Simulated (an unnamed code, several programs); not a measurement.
Zincblende PbSe, relaxed with r2SCAN in the unnamed code (plane waves, PAW): the symmetry is F-43m (No. 216, cubic); a = 6.846 Å in the conventional setting, 40.11 Å³ an atom. Pb has 4 Se at 2.96 Å; Se has 4 Pb at 2.96 Å. The cell was then scaled with its shape and fractional coordinates held. (Calculated; spin-unpolarised; the phase may be known or hypothetical.)

```
V (Å³/atom)  E (meV/atom)
     37.707         16.84
     38.911          3.96
     40.114          0.00
     42.521         13.85
```

Q: Pass a cubic E = c₀ + c₁u + c₂u² + c₃u³, with u = V − 39.813 Å³, through these points.

A: c₀ = 0.22, c₁ = -1.561, c₂ = 2.756, c₃ = -0.1186 (meV and Å³).

Q: Where is the minimum, and what bulk modulus follows?

A: dE/du = 0 at u = +0.289, so V₀ = 40.10 Å³. B = V₀ d²E/dV² = 40.10 × (2c₂ + 6c₃u) = 40.10 × 5.306 = 213 meV/Å³, and 1 meV/Å³ is 0.16022 GPa: 34 GPa. A third-order Birch-Murnaghan fit to all five points gives 40.11 Å³ and 34 GPa.

Q: Predict the energy and the pressure at the withheld volume, 41.318 Å³.

A: With u = +1.505: E ≈ 3.71 meV and P = −dE/dV ≈ -0.95 GPa. The run gives 3.66 meV and, from its stress, -0.94 GPa.

Time and hardware: 5 of the runs behind this (r2SCAN single point; inputs of 2 atoms) took 3.6 to 4.2 s of wall time each (median 4 s), on 2 threads of Arm Neoverse V1. The hosts were shared, so the times are rough. The unnamed code was a development build.
